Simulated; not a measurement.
input.yaml

```yaml
crystal:
  lattice:
    - [3.5038051628, 0.0, 0.0]
    - [-1.7519025814, 3.0343842809, 0.0]
    - [0.0, 0.0, 5.7440319167]
  atoms:
    - { symbol: Pb, position: [0.3333333333, 0.6666666667, 0.25] }
    - { symbol: Pb, position: [0.6666666667, 0.3333333333, 0.75] }
hamiltonian:
  xc: rpbe
  pseudopotentials:
    kind: paw
    paw:
      Pb: "pseudopotentials/Pb.paw"
basis:
  ecutwfc: 420
  fft_grid_basis: typed
kpoints:
  mp_grid: { grid: [11, 11, 6], shift: [0, 0, 0] }
magnetization:
  spin_polarized: false
scf:
  occupations: { method: fermi_dirac, width: 0.1 }
  lower_state_search: "off"
output:
  stress: true
```

Output

```
Engine: dft, x86_64-unknown-linux-gnu
Pseudopotentials: kind: paw
Pseudopotential: Pb, paw, valence charge 14, recommended cutoff 420 eV (normal) 
Functional definition: RPBE
  parameter kappa = 0.804
  parameter beta = 0.06672455060314922
  exchange = rpbe_x(kappa = kappa, mu = beta*pi^2/3)
  correlation = pbe_c(beta = beta)
Crystal: 2 atoms, lattice volume = 61.070 Å³
Basis set: ecut = 420 eV, 1189 PW (Γ)
Bands: 18, of which v1, the nominal top of the filled ones, is band 14 counted from 1 (13 counted from 0)
Symmetry: 24 space group operations
Space group: P63/mmc (ITA 194), of the structure as read, at distance tolerance 3.9e-5 Å
k-points: 64 of 726
Non-local potential: Pb, projectors of the file, l = 0: 2, l = 1: 2, l = 2: 2, l = 3: 2
PAW form: soft (Blöchl's): semilocal exchange-correlation on the pseudo side does not see the compensation charge
PAW frozen core: Pb, regenerated for the run's functional, and the local potential with it (the file was generated under x = pbe(κ = 0.804, μ = 0.2195149727645171), c = pbe(β = 0.06672455060314922))
PAW one-centre angular grid: Pb, 590 points (default); XC on 64 Gauss nodes
Initial density: superposition of atomic densities (neutral atoms: chi_scale 0, normalization atom), corrected by the library's trained network
Initial wavefunctions: pseudopotential atomic-orbital guess
Functional: x = rpbe, c = pbe(β = 0.06672455060314922)
SCF iter   1: F=—  HF=-23843.278672 eV  |F-HF|=—  |Δ(HF+E_count)|=         —  Δρ=2.36e-3  dr2=2.37e-3  ethr=1.77e-3  ⟨swp⟩=6.0  Hψ=5329  notcnv=0
SCF iter   2: F=—  HF=-23843.276632 eV  |F-HF|=—  |Δ(HF+E_count)|=   2.04e-3  Δρ=9.21e-4  dr2=3.87e-4  ethr=8.45e-6  ⟨swp⟩=2.1  Hψ=2501  notcnv=0
SCF iter   3: F=—  HF=-23843.276621 eV  |F-HF|=—  |Δ(HF+E_count)|=   1.12e-5  Δρ=2.94e-4  dr2=5.13e-5  ethr=1.38e-6  ⟨swp⟩=2.6  Hψ=2059  notcnv=0
SCF iter   4: F=—  HF=-23843.276636 eV  |F-HF|=—  |Δ(HF+E_count)|=   1.54e-5  Δρ=1.07e-4  dr2=5.29e-6  ethr=1.83e-7  ⟨swp⟩=2.0  Hψ=2038  notcnv=0
SCF iter   5: F=—  HF=-23843.276635 eV  |F-HF|=—  |Δ(HF+E_count)|=   1.32e-6  Δρ=1.23e-5  dr2=1.16e-7  ethr=1.89e-8  ⟨swp⟩=2.0  Hψ=1921  notcnv=0
SCF iter   6: F=-23843.276635 eV  HF=-23843.276635 eV  |F-HF|=3.12e-9  |Δ(HF+E_count)|=   6.08e-8  Δρ=3.62e-6  dr2=6.50e-9  ethr=3.57e-10  ⟨swp⟩=4.5  Hψ=4102  notcnv=0
SCF 1 converged in 6 iterations: F = -23843.276635 eV  dr2 = 6.50e-9
SCF converged after 6 iterations
Free energy (F): -23843.276635 eV
Harris-Foulkes:  -23843.276635 eV  (|F-HF|=3.12e-9)
Internal energy: -23843.245042 eV  (E = F + TS)
E sigma→0 (E₀):  -23843.260839 eV
Entropy (-TS):   -0.031592 eV (-15.796 meV/atom)
Fermi energy:    10.940167 eV
--- Per-component energies (eV) ---
  E_band       = -74.114307
  E_kinetic    = 577.688717
  E_local      = -2039.470215  (includes V_loc(G=0)·N_el)
  E_nonlocal   = 698.810766
  E_hartree    = 811.456334
  E_xc         = -442.132075
  E_vxc        = -264.302650  (∫ρ·V_xc dr)
  E_paw        = -20841.814442  (= ΣΔE_a)
  E_vpaw       = -669.752121  (= ΣTr[D̂ρ^β])
  E_aug_tail   = 0.000098  (compensation charges beyond the density's cutoff)
  E_ewald      = -2607.940376
  E_core_change = 0.156152  (= ΣΔE_core)
  E_smearing   = -0.031592  (= −TS)
  E_closure    = -0.000000  (closes the sum)
  Σ components = -23843.276635   (vs F -23843.276635, Δ=0.00e0)
--- Stress (GPa, compression-positive) ---
        3.195393       0.000000       0.000000
        0.000000       3.195393       0.000000
        0.000000       0.000000       3.473972
  P = ⅓ Tr σ = 3.2883 GPa (32.883 kbar)
```

The RPBE equation of state behind this (2 atoms in its input) needed 2.4 s of wall time on 2 threads of Intel Xeon Platinum 8259CL (Skylake/Cascade Lake). The host was shared, and the program was a development build.
